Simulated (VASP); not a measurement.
Input of a VASP 6.6.1 run:

Contents of INCAR:

```
  ALGO = Normal
  EDIFF = 1E-6
  EDIFFG = -0.01
  ENCUT = 600
  GGA = PE
  IBRION = 2
  ISIF = 3
  ISMEAR = -1
  LASPH = T
  LCHARG = F
  LREAL = F
  LWAVE = F
  NELM = 60
  NSW = 60
  PREC = Accurate
  SIGMA = 0.1
```

The input KPOINTS:

```
k-points
0
Gamma
  6 6 6
```

The input POSCAR:

```
CsBr
1.0
    0.0000000000      3.5407950000      3.5407950000
    3.5407950000      0.0000000000      3.5407950000
    3.5407950000      3.5407950000      0.0000000000
Cs Br
1 1
Direct
    0.0000000000      0.0000000000      0.0000000000
    0.5000000000      0.5000000000      0.5000000000
```

Potentials or basis: VASP PAW PBE potentials, release 64 (Cs_sv, Br).

Launch:

```console
$ cat potpaw_PBE.64/Cs_sv/POTCAR potpaw_PBE.64/Br/POTCAR > POTCAR
$ mpirun -np 1 vasp_std > vasp.out
```

Problem. Predict the relaxed volume.

Solution. 50.72 Å³/atom.

Problem. Predict the band gap on the k mesh.

Solution. 4.25 eV, direct.

Problem. Estimate the space group after relaxing (to 0.05 Å).

Solution. Fm-3m (No. 225).

Problem. What does it give for the relaxed cell?

Solution. a = 5.235 Å, b = 5.235 Å, c = 5.235 Å, α = 60.00°, β = 60.00°, γ = 60.00°.

The path:
```csv
step,energy change (eV),largest force (eV/Å),pressure (GPa),volume (Å³)
1,0.0000,0.0000,1.89,88.78
2,-0.0530,0.0000,0.67,95.68
3,-0.0617,0.0000,-0.24,103.72
4,-0.0637,0.0000,-0.03,101.44
```

Caveat: spin-orbit coupling is left out, which moves the levels of the heavy elements.

Timing: the PBE cell relaxation behind this (2 atoms in its input) took 38 s of wall time on one MPI rank of AMD EPYC 9R45 (Zen 5). The host was shared with other jobs.
